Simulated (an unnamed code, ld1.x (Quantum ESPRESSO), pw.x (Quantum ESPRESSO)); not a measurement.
**From atom to crystal: TM potential for tin (Sn)**

tin (Sn), norm-conserving Troullier–Martins (Kleinman–Bylander form), made with ld1.x (Quantum ESPRESSO) 7.5 (PBEsol, scalar-relativistic). Core [Kr] 4d10, reference 5s2 5p2. Waves: 5s (bound): rc 2.00 bohr; 5p (bound): rc 2.65 bohr; 5d channel at 0.3 Ry: rc 2.25 bohr. Local part: all-electron potential smoothed inside 1.60 bohr (lloc = -2). Core correction: Bessel-smoothed model core inside 2.20 bohr.

Atomic tests: cutoffs needed: 15 Ry and 30 Ry (the cutoffs (Ry, on a coarse ladder) from which the occupation-weighted sum of valence levels, in a spherical-Bessel basis at the reference potential, stays within 10 and 1 mRy of its value at 400 Ry); ghost test: no extra level below or beside the all-electron valence levels (s, p, d, f tested) (spherical-Bessel basis up to 400 Ry, 20 bohr box); largest excitation error: -311 meV (all-electron minus pseudo) for 5s1 5p0, out of 7 test configurations.

Crystal test: bcc Sn in pw.x 7.5, no spin, 12³ k-points, Fermi–Dirac smearing 0.01 Ry, cutoffs 50/200 Ry. The reference is all-electron LAPW (unnamed code) with the same functional, mesh and smearing; V0 and B0 come from Birch–Murnaghan fits to the pressures at five volumes. Errors are pseudo minus all-electron; Δ is the rms difference of the E(V) curves that follow from these fits, minima aligned, over ±6 % about the mean V0. Mesh and smearing are coarse, so the numbers serve the comparison and aren't converged zero-temperature values; the lattice is a test structure that the element need not adopt.

| V (Å³/atom) | P all-electron (GPa) | P pseudo (GPa) |
| --- | --- | --- |
| 24.912 | 2.89 | 0.48 |
| 25.567 | 1.21 | -1.01 |
| 26.223 | -0.25 | -2.29 |
| 26.879 | -1.50 | -3.39 |
| 27.534 | -2.59 | -4.34 |

All-electron: a0 = 3.738 Å (V0 = 26.10 Å³/atom), B0 = 55.2 GPa.

Pseudopotential: mean pressure error (GPa): -2.06; a0 (Å): 3.690; a0 error (%): -1.28; B0 error (%): +6.6; Δ (meV/atom): 12.4. This is a poor potential for the solid. The logarithmic derivative shows an extra or strongly shifted pseudo pole above the reference energy (s near 0.61 Ry, d near 1.76 Ry).

At the middle volume, how do free energy and pressure move when the wave cutoff is lowered (ecutrho kept at four times it)?

```
cutoff (Ry)  shift of F (meV/atom)  shift of P (GPa)
         22                 +385.5             +1.67
         30                 +116.9             +0.40
         40                  +32.0             +0.22
```

The run at the middle volume (72 k-points, 7 iterations) took about 27 s on one core of a shared host (Neoverse-V1, 32 threads, 247 GiB, load 18).
